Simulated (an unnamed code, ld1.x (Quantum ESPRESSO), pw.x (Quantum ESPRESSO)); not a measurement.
## Equation-of-state test of one ultrasoft potential (Mg (Z = 12))

```
Element                 : Mg
Generator               : ld1.x (Quantum ESPRESSO) 7.5
Type                    : ultrasoft
Functional              : PBE
Relativity              : scalar-relativistic
Frozen core             : [Ne]
Valence charge          : 2
Reference configuration : 3s1 3p0 (charge +1)
Partial waves           : 3s (bound): rcut 1.85, rcutus 2.10 bohr; 3s channel at 1.45 Ry: rcut 1.85, rcutus 2.10 bohr; 3p (bound, empty): rcut 2.15, rcutus 2.55 bohr; 3p channel at 0.4 Ry: rcut 2.15, rcutus 2.55 bohr
Local potential         : all-electron potential smoothed inside 2.40 bohr (lloc = -1)
Core correction         : none
Augmentation charge     : built from norm-conserving waves at rcut, not smoothed further
```

Atomic tests: cutoffs needed: 6 Ry and 8 Ry (the cutoffs (Ry, on a coarse ladder) from which the occupation-weighted sum of valence levels, in a spherical-Bessel basis at the reference potential, stays within 10 and 1 mRy of its value at 400 Ry); ghost test: no extra level below or beside the all-electron valence levels (s, p, d, f tested) (spherical-Bessel basis up to 400 Ry, 20 bohr box); largest excitation error: +57 meV (all-electron minus pseudo) for 3s0 3p1, out of 5 test configurations.

Crystal test: bcc Mg in pw.x 7.5, no spin, 13³ k-points, Fermi–Dirac smearing 0.01 Ry, cutoffs 40/600 Ry. The reference is all-electron LAPW (unnamed code) with the same functional, mesh and smearing; V0 and B0 come from Birch–Murnaghan fits to the pressures at five volumes. Errors are pseudo minus all-electron; Δ is the rms difference of the E(V) curves that follow from these fits, minima aligned, over ±6 % about the mean V0. Mesh and smearing are coarse, so the numbers serve the comparison and aren't converged zero-temperature values; the lattice is a test structure that the element need not adopt.

All-electron: a0 = 3.583 Å (V0 = 22.99 Å³/atom), B0 = 34.7 GPa.

Question: How far does the potential miss the all-electron equation of state?

Answer: mean pressure error (GPa): +1.90. The pressure does not cross zero within the volumes sampled, so no fit is given. This is a poor potential for the solid.

| V (Å³/atom) | P all-electron (GPa) | P pseudo (GPa) |
| --- | --- | --- |
| 21.727 | 2.20 | 4.33 |
| 22.298 | 1.13 | 3.14 |
| 22.870 | 0.19 | 2.08 |
| 23.442 | -0.65 | 1.14 |
| 24.014 | -1.38 | 0.31 |

Question: At the middle volume, how do free energy and pressure move when the wave cutoff is lowered (ecutrho held at 600 Ry)?

Answer:

```tsv
cutoff (Ry)	shift of F (meV/atom)	shift of P (GPa)
18	+0.5	-0.00
24	+0.3	+0.00
32	+0.1	-0.00
```

Input at the middle volume:

```
&control
  calculation='scf', prefix='x', pseudo_dir='./', outdir='./tmp', tstress=.true., disk_io='none'
/
&system
  ibrav=0, nat=1, ntyp=1, ecutwfc=40, ecutrho=600, nbnd=8,
  occupations='smearing', smearing='fd', degauss=0.01
/
&electrons
  conv_thr=1e-09, mixing_beta=0.4, electron_maxstep=70
/
ATOMIC_SPECIES
Mg 1.0 Mg.UPF
CELL_PARAMETERS angstrom
  -1.78814222 1.78814222 1.78814222
  1.78814222 -1.78814222 1.78814222
  1.78814222 1.78814222 -1.78814222
ATOMIC_POSITIONS crystal
Mg 0.0000 0.0000 0.0000
K_POINTS automatic
13 13 13 0 0 0
```

```bash
pw.x < Mg.scf.in > Mg.scf.out
```

Lines of the output:

```
Message from routine setup:
     using ibrav=0 with symmetry is DISCOURAGED, use correct ibrav instead
     lattice parameter (alat)  =       5.8528  a.u.
     unit-cell volume          =     154.3344 (a.u.)^3
     number of electrons       =         2.00
     number of Kohn-Sham states=            8
     kinetic-energy cutoff     =      40.0000  Ry
     charge density cutoff     =     600.0000  Ry
     scf convergence threshold =      1.0E-09
     Exchange-correlation= PBE
     number of k points=    84  Fermi-Dirac smearing, width (Ry)=  0.0100
     iteration #  1     ecut=    40.00 Ry     beta= 0.40
     total energy              =      -1.75768114 Ry
     estimated scf accuracy    <       0.00998423 Ry
     iteration #  2     ecut=    40.00 Ry     beta= 0.40
     total energy              =      -1.75812360 Ry
     estimated scf accuracy    <       0.00371159 Ry
     iteration #  3     ecut=    40.00 Ry     beta= 0.40
     total energy              =      -1.75813766 Ry
     estimated scf accuracy    <       0.00000026 Ry
     iteration #  4     ecut=    40.00 Ry     beta= 0.40
     total energy              =      -1.75813788 Ry
     estimated scf accuracy    <       0.00000001 Ry
     iteration #  5     ecut=    40.00 Ry     beta= 0.40
     total energy              =      -1.75813790 Ry
     estimated scf accuracy    <          4.3E-09 Ry
     iteration #  6     ecut=    40.00 Ry     beta= 0.40
     the Fermi energy is     3.8026 ev
!    total energy              =      -1.75813790 Ry
     estimated scf accuracy    <          3.3E-12 Ry
     smearing contrib. (-TS)   =      -0.00211134 Ry
     The total energy is F=E-TS. E is the sum of the following terms:
     one-electron contribution =       1.25086973 Ry
     hartree contribution      =       0.00308221 Ry
     xc contribution           =      -0.85601179 Ry
     ewald contribution        =      -2.15396671 Ry
     convergence has been achieved in   6 iterations
          total   stress  (Ry/bohr**3)                   (kbar)     P=       20.81
     Message from routine punch:
     Nothing written, as per user request (disk_io='none')
```

The run at the middle volume (84 k-points, 6 iterations) took about 4 s on one core of a shared host (Neoverse-V2, 96 threads, 742 GiB, load 65).
